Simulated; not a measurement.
TlF in the h-MgO structure was relaxed with 4 functionals, cell and atoms free, the symmetry of the start kept (meshes: PBE 12×12×6, r2SCAN 6×6×4, PBEsol 6×6×4, LDA 6×6×4). (Calculated; spin-unpolarised; the phase may be known or hypothetical.)

The r2SCAN result:
```cif
data_structure
_symmetry_space_group_name_H-M 'P 1'
_symmetry_Int_Tables_number 1
_cell_length_a 4.6146
_cell_length_b 4.6146
_cell_length_c 5.5822
_cell_angle_alpha 90.000
_cell_angle_beta 90.000
_cell_angle_gamma 120.000
_cell_volume 102.95
loop_
_atom_site_label
_atom_site_type_symbol
_atom_site_fract_x
_atom_site_fract_y
_atom_site_fract_z
_atom_site_occupancy
Tl1 Tl 0.33333 0.66667 0.25000 1
Tl2 Tl 0.66667 0.33333 0.75000 1
F1 F 0.66667 0.33333 0.25000 1
F2 F 0.33333 0.66667 0.75000 1
```

Space group P6_3/mmc (No. 194), hexagonal; a = 4.615 Å, c = 5.582 Å in the conventional setting, 25.74 Å³ an atom. Around Tl lie 5 F at 2.66–2.79 Å; around F lie 5 Tl at 2.66–2.79 Å.

(1) Order the functionals by the relaxed volume, smallest first.
A. r2SCAN
B. PBEsol
C. LDA
D. PBE

(2) How does the cell change with PBEsol?

(3) How does the cell change with LDA?

(4) Held at the r2SCAN cell, what mean stress do LDA and PBE find, and does its sign point to their own minimum?

Results:

(1) C (23.66 Å³/atom), B (25.34 Å³/atom), A (25.74 Å³/atom), D (27.41 Å³/atom).

(2) a = 4.593 Å, c = 5.549 Å; the volume differs by -1.5 % from r2SCAN's. Tl has 5 F at 2.65–2.77 Å; F has 5 Tl at 2.65–2.77 Å.

(3) a = 4.490 Å, c = 5.423 Å; the volume differs by -8.1 % from r2SCAN's. Around Tl lie 5 F at 2.59–2.71 Å; around F lie 5 Tl at 2.59–2.71 Å.

(4) Yes. LDA -2.56 GPa, and its relaxed volume is -8.1 % from r2SCAN's; PBE +1.79 GPa, and its relaxed volume is +6.5 % from r2SCAN's. Compression counts positive, so a positive stress asks for a larger cell.

Wall times with 4 atoms in the input: LDA single point, 2.5 s; PBE band structure, 4.5 s; PBEsol relaxation, 10 s; LDA relaxation, 11 s; r2SCAN relaxation, 21 s; PBE relaxation, 95 s. They ran on 2 threads (processor not recorded). The times give a sense of scale, and aren't a controlled comparison. The program was a development build.
